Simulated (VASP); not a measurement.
# ZrO2 (Fm-3m) in VASP: a series of runs, part 2 of 2

VASP 6.6.1.

**4. Single point, LDA**

INCAR reads:

```
PREC = Accurate ; ENCUT = 700
EDIFF = 1E-6 ; ISMEAR = 0
SIGMA = 0.05 ; LREAL = F
LASPH = T ; NELM = 80
ALGO = Fast ; ISIF = 2
LWAVE = F ; LCHARG = F
GGA = CA ; NBANDS = 19
```

KPOINTS reads:

```
Automatic mesh
0
Gamma
  6 6 6
```

POSCAR reads:

```
ZrO2
1.0
    0.0000000000      2.5500000000      2.5500000000
    2.5500000000      0.0000000000      2.5500000000
    2.5500000000      2.5500000000      0.0000000000
Zr O
1 2
Direct
    0.0000000000      0.0000000000      0.0000000000
    0.2500000000      0.2500000000      0.2500000000
    0.7500000000      0.7500000000      0.7500000000
```

Potentials or basis: VASP PAW LDA potentials, release 64 (Zr_sv, O).

The run is started by

```sh
$ cat potpaw_LDA.64/Zr_sv/POTCAR potpaw_LDA.64/O/POTCAR > POTCAR
$ mpirun -np 1 vasp_std > vasp.out
```

OUTCAR:

```text
PREC = Accurate
   ENCUT = 700
   EDIFF = 1E-6
   ISMEAR = 0
   LREAL = F
   LASPH = T
   NELM = 80
   ISIF = 2
   GGA = CA

 ion  position               nearest neighbor table
   1  0.000  0.000  0.000-   3 2.21   3 2.21   3 2.21   2 2.21   3 2.21   2 2.21   2 2.21   2 2.21

   2  0.250  0.250  0.250-   1 2.21   1 2.21   1 2.21   1 2.21
   3  0.750  0.750  0.750-   1 2.21   1 2.21   1 2.21   1 2.21

  LATTYP: Found a face centered cubic cell.
 ALAT       =     5.1000000000

  Lattice vectors:

 A1 = (   0.0000000000,   2.5500000000,   2.5500000000)
 A2 = (   2.5500000000,   0.0000000000,   2.5500000000)
 A3 = (   2.5500000000,   2.5500000000,   0.0000000000)

Analysis of symmetry for initial positions (statically):
=====================================================================
 Subroutine PRICEL returns:
 Original cell was already a primitive cell.

 Routine SETGRP: Setting up the symmetry group for a
 face centered cubic supercell.

 Subroutine GETGRP returns: Found 48 space group operations
 (whereof 48 operations were pure point group operations)
 out of a pool of 48 trial point group operations.

The static configuration has the point symmetry O_h .

Analysis of symmetry for dynamics (positions and initial velocities):
=====================================================================
 Subroutine PRICEL returns:
 Original cell was already a primitive cell.

 Routine SETGRP: Setting up the symmetry group for a
 face centered cubic supercell.

 Subroutine GETGRP returns: Found 48 space group operations
 (whereof 48 operations were pure point group operations)
 out of a pool of 48 trial point group operations.

The dynamic configuration has the point symmetry O_h .

 Subroutine INISYM returns: Found 48 space group operations
 (whereof 48 operations are pure point group operations),
 and found     1 'primitive' translations

----------------------------------------------------------------------------------------

                                     Primitive cell

  volume of cell :      33.1627

  direct lattice vectors                    reciprocal lattice vectors
     0.000000000  2.550000000  2.550000000    -0.196078431  0.196078431  0.196078431
     2.550000000  0.000000000  2.550000000     0.196078431 -0.196078431  0.196078431
     2.550000000  2.550000000  0.000000000     0.196078431  0.196078431 -0.196078431

  length of vectors
     3.606244584  3.606244584  3.606244584     0.339617805  0.339617805  0.339617805

  position of ions in fractional coordinates (direct lattice)
     0.000000000  0.000000000  0.000000000
     0.250000000  0.250000000  0.250000000
     0.750000000  0.750000000  0.750000000

  ion indices of the primitive-cell ions
   primitive index   ion index
                 1           1
                 2           2
                 3           3

----------------------------------------------------------------------------------------

 KPOINTS: Automatic mesh

Automatic generation of k-mesh.
 Grid dimensions read from file:
 generate k-points for:    6    6    6

 Generating k-lattice:

  Cartesian coordinates                     Fractional coordinates (reciprocal lattice)
    -0.032679739  0.032679739  0.032679739     0.166666667  0.000000000  0.000000000
     0.032679739 -0.032679739  0.032679739     0.000000000  0.166666667  0.000000000
     0.032679739  0.032679739 -0.032679739     0.000000000  0.000000000  0.166666667

  Length of vectors
     0.056602968  0.056602968  0.056602968

  Shift w.r.t. Gamma in fractional coordinates (k-lattice)
     0.000000000  0.000000000  0.000000000

 Subroutine IBZKPT returns following result:
 ===========================================

 Found     16 irreducible k-points:

 Following reciprocal coordinates:
            Coordinates               Weight
  0.000000  0.000000  0.000000      1.000000
  0.166667  0.000000  0.000000      8.000000
  0.333333  0.000000  0.000000      8.000000
  0.500000  0.000000  0.000000      4.000000
  0.166667  0.166667  0.000000      6.000000
  0.333333  0.166667  0.000000     24.000000
[... 8 lines left out ...]
 -0.333333  0.333333  0.166667     24.000000
 -0.333333  0.500000  0.166667     12.000000
   k-points           NKPTS =     16   k-points in BZ     NKDIM =     16   number of bands    NBANDS=     19
   number of dos      NEDOS =    301   number of ions     NIONS =      3
   total plane-waves  NPLWV =  32768
   dimension x,y,z NGX =    32 NGY =   32 NGZ =   32
   dimension x,y,z NGXF=    64 NGYF=   64 NGZF=   64
   ions per type =               1   2
   NGX,Y,Z   is equivalent  to a cutoff of  14.75, 14.75, 14.75 a.u.
   NGXF,Y,Z  is equivalent  to a cutoff of  29.50, 29.50, 29.50 a.u.
 SYSTEM =  unknown system
   PREC   = accura    normal or accurate (medium, high low for compatibility)
   ISTART =      0    job   : 0-new  1-cont  2-samecut
   ICHARG =      2    charge: 1-file 2-atom 10-const
   ISPIN  =      1    spin polarized calculation?
   LNONCOLLINEAR =      F non collinear calculations
   LSORBIT =      F    spin-orbit coupling
   LASPH  =      T    aspherical Exc in radial PAW
   ENCUT  =  700.0 eV  51.45 Ry    7.17 a.u.   7.78  7.78  7.78*2*pi/ulx,y,z
   NELM   =     80;   NELMIN=  2; NELMDL= -5     # of ELM steps
   EDIFF  = 0.1E-05   stopping-criterion for ELM
   LREAL  =      F    real-space projection
   EDIFFG = 0.1E-04   stopping-criterion for IOM
   NSW    =      0    number of steps for IOM
   IBRION =     -1    ionic relax: 0-MD 1-quasi-New 2-CG
   NFREE  =      0    steps in history (QN), initial steepest desc. (CG)
   ISIF   =      2    stress and relaxation
   ISYM   =      2    0-nonsym 1-usesym 2-fastsym
   POTIM  = 0.5000    time-step for ionic-motion
   TEBEG  =    0.0;   TEEND  =   0.0 temperature during run
   PSTRESS=    0.0 pullay stress
   NELECT =      24.0000    total number of electrons
   NUPDOWN=      -1.0000    fix difference up-down
   EMIN   =  10.00;   EMAX   =-10.00  energy-range for DOS
   EFERMI =   0.00;   METHOD = LEGACY
   ISMEAR =     0;   SIGMA  =   0.05  broadening in eV -4-tet -1-fermi 0-gaus
   EFERMI_NEDOS =   21; number of points for ismear=-14 and -15
   IALGO  =     68    algorithm
   IMIX   =      4    mixing-type and parameters
     AMIX     =   0.40;   BMIX     =  1.00
     AMIX_MAG =   1.60;   BMIX_MAG =  1.00
  volume/ion in A,a.u.               =      11.05        74.60
  Fermi-wavevector in a.u.,A,eV,Ry     =   1.469812  2.777542 29.393302  2.160347
  Thomas-Fermi vector in A             =   2.585144
   LORBIT       =      0    0 simple, 1 ext, 2 COOP (PROOUT), +10 PAW based schemes
   GGA     = CA    functional components
   LHFCALC =     F    Hartree Fock is set to
   AEXX    =    0.0000 exact exchange contribution
   IVDW    =     0    specifies the selected vdW correction
   LEPSILON=     F    determine dielectric tensor
   LRPA    =     F    only Hartree local field effects (RPA)
 non-spin polarized calculation
 RMM-DIIS sequential band-by-band and
 Gauss-broadening in eV      SIGMA  =   0.05
  energy-cutoff  :      700.00
  volume of cell :       33.16
 maximum number of plane-waves:      1411
   NGX = 15   NGY = 15   NGZ = 15

 number of electron      23.9999997 magnetization

 Free energy of the ion-electron system (eV)
  ---------------------------------------------------
  ext. energy  EPLUGINS =         0.00000000
  ---------------------------------------------------
  free energy    TOTEN  =       -31.34010786 eV

  energy without entropy =      -31.34010786  energy(sigma->0) =      -31.34010786

 E-fermi :   7.1987     XC(G=0): -12.2452

 val. band max:        6.8693289524   @ k =   0.5000   0.5000   0.0000
 cond. band min:      10.0864326253   @ k =   0.0000   0.0000   0.0000
 fundamental gap:      3.2171036729
 Fermi energy:         7.1986557818

 k-point     1 :       0.0000    0.0000    0.0000
  band No.  band energies     occupation
      1     -40.8929      2.00000
      2     -18.8784      2.00000
      3     -18.8784      2.00000
      4     -18.8784      2.00000
      5     -11.0239      2.00000
      6      -8.3757      2.00000
[... 11 lines left out ...]
     18      16.1922      0.00000
     19      20.8905      0.00000
[... 313 lines left out ...]
      3     -19.2037      2.00000
      4     -19.0588      2.00000
      5      -9.4259      2.00000
      6      -9.0412      2.00000
[... 11 lines left out ...]
     18      19.2040      0.00000
     19      21.4079      0.00000

------------------------ aborting loop because EDIFF is reached ----------------------------------------

  FORCE on cell =-STRESS in cart. coord.  units (eV):
  Direction    XX          YY          ZZ          XY          YZ          ZX
  --------------------------------------------------------------------------------------
  -------------------------------------------------------------------------------------
  Total       -2.1301664     -2.1301664     -2.1301664      0.0000000      0.0000000      0.0000000
  in kB     -102.9137902   -102.9137902   -102.9137902      0.0000000      0.0000000      0.0000000
  external PRESSURE =    -102.9137902 kB  Pullay stress =       0.0000000 kB

 VOLUME and BASIS-vectors are now :
 -----------------------------------------------------------------------------
  energy-cutoff  :      700.00
  volume of cell :       33.16
      direct lattice vectors                 reciprocal lattice vectors
     0.000000000  2.550000000  2.550000000    -0.196078431  0.196078431  0.196078431
     2.550000000  0.000000000  2.550000000     0.196078431 -0.196078431  0.196078431
     2.550000000  2.550000000  0.000000000     0.196078431  0.196078431 -0.196078431

 POSITION                                       TOTAL-FORCE (eV/Angst)
 -----------------------------------------------------------------------------------
      0.00000      0.00000      0.00000         0.000000     -0.000000      0.000000
      1.27500      1.27500      1.27500        -0.000000     -0.000000     -0.000000
      3.82500      3.82500      3.82500         0.000000      0.000000      0.000000
 -----------------------------------------------------------------------------------
    total drift:                                0.000000     -0.000000      0.000000

  FREE ENERGIE OF THE ION-ELECTRON SYSTEM (eV)
  ---------------------------------------------------
  free  energy   TOTEN  =       -31.3401078643 eV

  energy  without entropy=      -31.3401078643  energy(sigma->0) =      -31.34010786
```

It took 13 s on 1 thread of Intel Xeon Platinum 8488C (Sapphire Rapids), shared host; peak memory 0.15 GiB.

Results:

| Item | Value |
| --- | --- |
| Free energy | -31.3401 eV |
| Pressure | -10.3 GPa |
| Band gap on the k mesh | 3.22 eV, indirect (least direct gap 3.63 eV) |

A k mesh can miss the band edges. LDA gaps usually lie below the measured ones, often by a third to a half.

**5. Single point, HSE06**

POSCAR is that of step 4.

INCAR.step1 reads:

```
PREC = Accurate ; ENCUT = 700
EDIFF = 1E-5 ; ISMEAR = 0
SIGMA = 0.05 ; LREAL = F
LASPH = T ; NELM = 80
ALGO = Normal ; ISIF = 2
LWAVE = T ; LCHARG = F
NBANDS = 19 ; GGA = PE
```

INCAR.step2 reads:

```
PREC = Accurate ; ENCUT = 700
EDIFF = 1E-6 ; ISMEAR = 0
SIGMA = 0.05 ; LREAL = F
LASPH = T ; NELM = 80
ALGO = Normal ; ISIF = 2
LWAVE = F ; LCHARG = F
GGA = PE ; LHFCALC = T
HFSCREEN = 0.2 ; PRECFOCK = Normal
NBANDS = 19 ; ISTART = 1
```

KPOINTS is that of step 4.

Potentials or basis: VASP PAW PBE potentials, release 64 (Zr_sv, O).

The run is started by

```sh
$ cat potpaw_PBE.64/Zr_sv/POTCAR potpaw_PBE.64/O/POTCAR > POTCAR
$ cp INCAR.step1 INCAR
$ mpirun -np 1 vasp_std > vasp.out
$ cp INCAR.step2 INCAR
$ mpirun -np 1 vasp_std > vasp.out
```

Run time: 39 min. Hardware: 1 thread of Intel Xeon Platinum 8488C (Sapphire Rapids), shared host; peak memory 0.3 GiB.

Results (log left out):

| Item | Value |
| --- | --- |
| Free energy | -34.6557 eV |
| Pressure | -4.4 GPa |
| Band gap on the k mesh | 4.98 eV, indirect (least direct gap 5.37 eV) |

Levels at points of the mesh, in eV from the valence-band top:
```
           k point  band 10  band 11  band 12  band 13  band 14  band 15
(0.00, 0.00, 0.00)    -0.59    -0.59    -0.59     4.98     4.98     8.09
(0.50, 0.00, 0.00)    -2.71    -1.81    -1.81     5.65     5.65     7.75
(0.50, 0.50, 0.00)    -1.60    -1.60     0.00     5.37     6.51     7.47
```

Caveat: the PAW data sets were made with another functional, which shifts forces and pressure a little. A k mesh can miss the band edges.

**6. The runs side by side**

```csv
level,potentials or basis,grid for exact exchange (PRECFOCK),screening parameter,gap on the mesh (eV),pressure (GPa)
PBE,"VASP PAW PBE potentials, release 64 (Zr_sv, O)",-,-,3.34,2.3
PBEsol,"VASP PAW PBE potentials, release 64 (Zr_sv, O)",-,-,3.27,-4.9
LDA,"VASP PAW LDA potentials, release 64 (Zr_sv, O)",-,-,3.22,-10.3
HSE06,"VASP PAW PBE potentials, release 64 (Zr_sv, O)",Normal,0.2 1/A,4.98,-4.4
```

Alike in all rows: task single point; no spin polarisation; cell as given; k mesh 6 × 6 × 6; cutoff (eV) 700; smearing gaussian 0.05 eV.

Caveats: the PAW data sets were made with another functional, which shifts forces and pressure a little (some runs).

Total energies depend on the potentials used, so only differences within one code and one set of settings carry meaning.
